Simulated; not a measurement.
Method: DFT PBE, scalar-relativistic, plane waves, PAW. Settings: cutoff 420 eV, Γ-centred meshes spaced at most about 0.3 Å⁻¹, and about 0.25 Å⁻¹ or finer for metals (2π included), Gaussian smearing. No spin polarisation in the final relaxations.

Temperature and zero-point effects are left out. All come from trial cells, and lower structures may exist.

Problem. These unrelaxed guesses for Yb₂B₂Mo are each relaxed within their symmetry. Order them by the energy at which they end, lowest first.
1.

```
CELL_PARAMETERS angstrom
-1.81887 1.81887 6.03589
1.81887 -1.81887 6.03589
1.81887 1.81887 -6.03589
ATOMIC_POSITIONS crystal
Yb 0.65834 0.65834 0.00000
Yb 0.34166 0.34166 0.00000
B 0.85725 0.85725 0.00000
B 0.14275 0.14275 0.00000
Mo 0.00000 0.00000 0.00000
```

2.

```
CELL_PARAMETERS angstrom
4.51443 0.00000 0.00000
-2.25721 3.90961 0.00000
0.00000 0.00000 5.17707
ATOMIC_POSITIONS crystal
Yb 0.33333 0.66667 0.72984
Yb 0.66667 0.33333 0.27016
B 0.00000 0.00000 0.62179
B 0.00000 0.00000 0.37821
Mo 0.00000 0.00000 0.00000
```

3.

```
CELL_PARAMETERS angstrom
3.99469 0.00000 0.00000
-1.99734 3.45950 0.00000
0.00000 0.00000 6.93553
ATOMIC_POSITIONS crystal
Yb 0.33333 0.66667 0.62980
Yb 0.66667 0.33333 0.37020
B 0.33333 0.66667 0.26170
B 0.66667 0.33333 0.73830
Mo 0.00000 0.00000 0.00000
```

4.

```
CELL_PARAMETERS angstrom
4.20175 0.00000 0.00000
-2.10088 3.63883 0.00000
0.00000 0.00000 6.29372
ATOMIC_POSITIONS crystal
Yb 0.66667 0.33333 0.50000
Yb 0.33333 0.66667 0.00000
B 0.00000 0.00000 0.50000
B 0.66667 0.33333 0.00000
Mo 0.00000 0.00000 0.00000
```

Solution. 3 (ends in P-3m1, 0 meV/atom), 2 (ends in P-3m1, 0.38 eV/atom), 4 (ends in P-6m2, 0.40 eV/atom), 1 (ends in I4/mmm, 0.42 eV/atom).

The k mesh leaves some 4 meV/atom of noise in the energy of each metallic cell. The 4f shell of Yb is treated without a Hubbard U. Trial moments died out on the coarse mesh in P-3m1, P-6m2 and I4/mmm; another magnetic start might hold. Cells relaxed within their symmetry can be saddle points. Some structure types and database cells were kept out of the candidates from the start, so a known form may be missing.

Wall-clock times with 5 atoms in the input, where recorded: PBE single point (8 runs), 11 s to 1.8 min each; PBE cell relaxation (4 runs), 2.8 to 12 min each. They ran on one thread of Arm Neoverse N1. Launch command: `dft run input.yaml --threads 1 --pin off --max-ram 2560MiB --backend cpu --events-out ev --progress --plain --runs-dir out`. The times give a sense of scale, and aren't a controlled comparison. The hosts were shared, and the program was a development build.
